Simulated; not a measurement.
This run works on a generated trial structure, not on a known crystal.

Input and command of a plane-wave DFT calculation:

```yaml
crystal:
  lattice:
    - [3.6305346688, 0.0, 0.0]
    - [-1.8152673344, 3.1441352525, 0.0]
    - [0.0, 0.0, 11.6397481255]
  atoms:
    - { symbol: Mn, position: [0.3333333333, 0.6666666667, 0.7425234474], spin: 3.42 }
    - { symbol: Mn, position: [0.6666666667, 0.3333333333, 0.2574765526], spin: 3.42 }
    - { symbol: Se, position: [0.0, 0.0, 0.8627903755] }
    - { symbol: Se, position: [0.6666666667, 0.3333333333, 0.6211049723] }
    - { symbol: Se, position: [0.0, 0.0, 0.1372096245] }
    - { symbol: Se, position: [0.3333333333, 0.6666666667, 0.3788950277] }
basis:
  ecutwfc: 420
kpoints:
  mp_grid: { grid: [12, 12, 4] }
hamiltonian:
  xc: pbe
  dispersion: d3bj
scf:
  occupations: { method: gaussian, width: 0.1 }
output:
  forces: true
  stress: true
  eigenvalues: true
  populations: true
  write_density: true
  write_potential: true
  elf: true
  volumetric_format: npy
magnetization:
  spin_polarized: true
relax:
  adjacent_minimum: "off"
  f_tol: 0.01
  max_steps: 80
  cell: { stress_tol: 0.05 }
```

```bash
dft run input.yaml --threads 1 --pin off --max-ram 2560MiB --backend cpu --events-out ev --progress --plain --runs-dir out
```

Processor: Arm Neoverse V2, 1 thread, on a host shared with other jobs.

Question: Estimate time, memory and problem size.

Answer: About 11 min, peak memory 0.98 GiB. It solves 61 bands at 69 k points (after reduction by symmetry) with about 2559 plane waves (on the last cell), in 100 SCF iterations over 9 ionic steps.
